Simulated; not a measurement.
The calculation used an electronic-structure code, DFT PBE, scalar-relativistic, plane waves, PAW. All cells share a 420 eV cutoff and Γ-centred k meshes spaced about 0.3 Å⁻¹ or finer (0.25 for metals, 2π included). No spin polarisation in the final relaxations.

Each of these unrelaxed guesses is relaxed in cell and atoms within its symmetry. A guess keeps its type if space group and coordination stay and the shape of the cell changes little (axis ratios within about 15 %, angles within 6°); the volume may change.

1. Mg3SnO4

```
CELL_PARAMETERS angstrom
3.24150 0.00000 0.00000
-1.62075 2.80722 0.00000
0.00000 0.00000 10.61523
ATOMIC_POSITIONS crystal
Mg 0.66667 0.33333 0.25949
Mg 0.66667 0.33333 0.73801
Mg 0.00000 0.00000 0.49822
Sn 0.00000 0.00000 0.99853
O 0.66667 0.33333 0.07996
O 0.66667 0.33333 0.55597
O 0.00000 0.00000 0.31644
O 0.00000 0.00000 0.79518
```

2. Sn2GeTe4

```
CELL_PARAMETERS angstrom
2.10000 1.21244 13.33333
-2.10000 1.21244 13.33333
0.00000 -2.42487 13.33333
ATOMIC_POSITIONS crystal
Sn 0.57300 0.57300 0.57300
Sn 0.00000 0.00000 0.00000
Ge 0.42700 0.42700 0.42700
Te 0.86700 0.86700 0.86700
Te 0.13300 0.13300 0.13300
Te 0.29000 0.29000 0.29000
Te 0.71000 0.71000 0.71000
```

Q: Which guesses survive the relaxation?

A: Guess 2 keeps its type.

```csv
guess,kept,start group,end group,V start (Å³/atom),V end,"b/a and c/a, end over start",nearest neighbours start,nearest neighbours end
1,no,P3m1,P3m1,12.1,14.8,"1.00, 0.99","Mg 4, O 4, Sn 4","Mg 4/5, O 4/5, Sn 3"
2,yes,R3m,R3m,29.1,31.5,"1.00, 1.04","Ge 6, Sn 6, Te 3/6","Ge 6, Sn 6, Te 3/6"
```

Neighbours count within 15 % of an atom's shortest distance; end groups are read at 0.02 Å (0.05 Å in metals).

No dispersion correction is applied, so the spacing and binding between layers, chains or molecules are poorly described (Mg3SnO4 P3m1, Sn2GeTe4 R3m). Spin–orbit coupling, which can matter for Te, is left out. Cells relaxed within their symmetry can be saddle points.

In counts of neighbours, a slash parts the counts of unlike sites.

Time and hardware: 4 of the runs behind this (PBE cell relaxation; inputs of 7 to 8 atoms) needed 11 s to 6.1 min of wall time each, on 1 to 4 threads of Intel Xeon Gold 6455B (Sapphire Rapids) or Intel Xeon at 2.7 GHz. Launch command of the longest: `dft run input.yaml --threads 4 --pin off --max-ram 10240MiB --backend cpu --events-out ev --progress --plain --runs-dir out`. The hosts were shared, and the program was a development build.
